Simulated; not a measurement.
**Structure relaxation of Sc3Br**

Method: DFT PBE, scalar-relativistic, plane waves, PAW.

The start puts Sc3Br on the anti-BiF3 (D0_3) structure type (Fm-3m, No. 225), with Br in place of Bi, Sc in place of F, at a guessed volume.

Input of the last, converged step (default PAW datasets):

```yaml
crystal:
  lattice:
    - [0.0, 3.684622371, 3.684622371]
    - [3.684622371, 0.0, 3.684622371]
    - [3.684622371, 3.684622371, 0.0]
  atoms:
    - { symbol: Sc, position: [0.5, 0.5, 0.5] }
    - { symbol: Sc, position: [0.25, 0.25, 0.25] }
    - { symbol: Sc, position: [0.75, 0.75, 0.75] }
    - { symbol: Br, position: [0.0, 0.0, 0.0] }
basis:
  ecutwfc: 420
kpoints:
  mp_grid: { grid: [12, 12, 12] }
hamiltonian:
  xc: pbe
scf:
  occupations: { method: gaussian, width: 0.1 }
output:
  forces: true
  stress: true
  eigenvalues: true
relax:
  adjacent_minimum: "off"
  f_tol: 0.01
  max_steps: 80
  cell: { stress_tol: 0.05 }
```

Launched as:

```bash
dft run input.yaml --threads 1 --pin off --max-ram 2560MiB --backend cpu --events-out ev --progress --plain --runs-dir out
```

It took 41 s on 1 thread of Intel(R) Xeon(R) Platinum 8375C CPU @ 2.90GHz (Ice Lake) (shared host), peak memory 0.52 GiB.

End of the output:

```
SCF converged after 8 iterations
Free energy (F): -9189.707506 eV
Harris-Foulkes:  -9189.707506 eV  (|F-HF|=0.00e0)
Internal energy: -9189.662813 eV  (E = F + TS)
E sigma→0 (E₀):  -9189.685160 eV
Entropy (-TS):   -0.044692 eV (-11.173 meV/atom)
Fermi energy:    9.605652 eV
--- Per-component energies (eV) ---
  E_band       = -500.870744
  E_kinetic    = 914.050826
  E_local      = -2741.822178  (includes V_loc(G=0)·N_el)
  E_nonlocal   = 324.313897
  E_hartree    = 926.690715
  E_xc         = -575.163785
  E_vxc        = -488.305352  (∫ρ·V_xc dr)
  E_paw        = -5115.013085  (= ΣΔE_a)
  E_vpaw       = -362.489397  (= ΣTr[D̂ρ^β])
  E_aug_tail   = 0.000030  (compensation charges beyond the density's cutoff)
  E_ewald      = -2922.719234
  E_smearing   = -0.044692  (= −TS)
  E_closure    = 0.000000  (closes the sum)
  Σ components = -9189.707506   (vs F -9189.707506, Δ=0.00e0)
--- Forces (eV/Å), atoms counted from 1 ---
  atom   1  Sc     0.00000000     0.00000000     0.00000000
  atom   2  Sc     0.00000000     0.00000000     0.00000000
  atom   3  Sc     0.00000000     0.00000000     0.00000000
  atom   4  Br     0.00000000     0.00000000     0.00000000
  max |Σ_I F_I| component: 1.16e-17 eV/Å
--- Stress (GPa, compression-positive) ---
        0.007235       0.000000       0.000000
        0.000000       0.007235       0.000000
        0.000000       0.000000       0.007235
  P = ⅓ Tr σ = 0.0072 GPa (0.072 kbar)
--- Relaxed structure (3 steps of the walk, 3 accepted, 1 SCFs on fresh bases) ---
  F+E_penalty+E_count = -9189.70750579 eV   max|allowed force component| = 9.483e-17 eV/Å   (the final SCF, on the basis selected at the relaxed cell)
  cell:  # Å, volume = 96.4927 Å³
    - [0.000000, 3.640448, 3.640448]
    - [3.640448, 0.000000, 3.640448]
    - [3.640448, 3.640448, 0.000000]
  atoms:
    - { symbol: Sc, position: [0.500000, 0.500000, 0.500000] }
    - { symbol: Sc, position: [0.250000, 0.250000, 0.250000] }
    - { symbol: Sc, position: [0.750000, 0.750000, 0.750000] }
    - { symbol: Br, position: [0.000000, 0.000000, 0.000000] }
```

Total energies depend on the potentials used, so only differences within one code and one set of settings carry meaning.

The result has space group Fm-3m (No. 225). Sc on Wyckoff site b (1 atom of the primitive cell) has 8 Sc at 3.15 Å and 6 Br at 3.64 Å; Sc on Wyckoff site c (2 atoms of the primitive cell) has 4 Br at 3.15 Å, 4 Sc at 3.15 Å and 6 Sc at 3.64 Å; Br has 8 Sc at 3.15 Å and 6 Sc at 3.64 Å.

Against the elements it lies at 0.23 eV/atom. Formation energies are uncorrected and refer to the elements' standard structures at the same level.

For metals, differences of a few meV/atom aren't resolved.

A structure relaxed within its symmetry needn't be a true minimum.